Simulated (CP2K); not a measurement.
Runs of CP2K 2026.2 on ZrO2. It takes space group Cmcm (No. 63, orthorhombic). Conventional cell: a = 3.486 Å, b = 7.739 Å, c = 5.434 Å, α = 90.00°, β = 90.00°, γ = 90.00°. Zr (site symmetry m2m) is surrounded by 7 O at 2.26 to 2.44 Å. O (site symmetry 2/m) has 4 Zr at 2.40 Å and 8 O at 2.67 to 2.74 Å as nearest neighbours. Around O (site symmetry m2m) lie 3 Zr at 2.26 to 2.44 Å. The cell was built by a generator and needn't be a form met in nature.

```csv
potentials or basis,ADDED_MOS,gap on the mesh (eV),pressure (GPa),largest force (eV/Å)
"POTENTIAL_UZH Zr GTH-PBE-q12, O GTH-PBE-q6; DZVP-MOLOPT-PBE-GTH basis",[24],0.76,-29.0,0.95
"GTH_POTENTIALS Zr GTH-PBE-q12, O GTH-PBE-q6; SZV-MOLOPT-SR-GTH basis",[12],0.12,(a),1.19
"POTENTIAL_UZH Zr GTH-PBE-q12, O GTH-PBE-q6; TZV2P-MOLOPT-PBE-GTH basis",[24],0.85,-29.3,0.94
"GTH_POTENTIALS Zr GTH-PBE-q12, O GTH-PBE-q6; TZVP-MOLOPT-SR-GTH, TZVP-MOLOPT-GTH basis",[24],0.73,-30.1,0.99
"POTENTIAL_UZH Zr GTH-PBE-q12, O GTH-PBE-q6; ccGRB-D basis",[24],0.83,-29.3,0.92
```

Alike in all rows: task single point; level PBE; no spin polarisation; cell as given; k mesh 8 × 8 × 5; smearing fermi-dirac 0.05 eV.

Question: Estimate the missing entries.

Answer: (a) -27.2.

Caveats: an odd mesh through Γ misses points on the zone boundary, where band edges often lie; the basis of atomic orbitals isn't converged, which shifts pressures, moduli and gaps; the pressure on the cell as given is tens of GPa (some runs); a minimal basis gives rough bond lengths, pressures and levels (some runs); forces of over 1 eV/Å show positions far from the minimum, so gaps and moduli don't describe the material at rest (some runs).

A k mesh can miss the band edges, and the runs leave out spin-orbit coupling on Zr.

Run times: 5 timed runs behind this (PBE single point; inputs of 6 atoms) took 41 s to 3.9 min of wall time each (median 2 min), on one thread of AMD EPYC 9R45 (Zen 5). Launch command: `OMP_NUM_THREADS=1 cp2k.psmp -i zro2_scf.inp -o zro2_scf.out`. The hosts were shared with other jobs, which can slow a run.
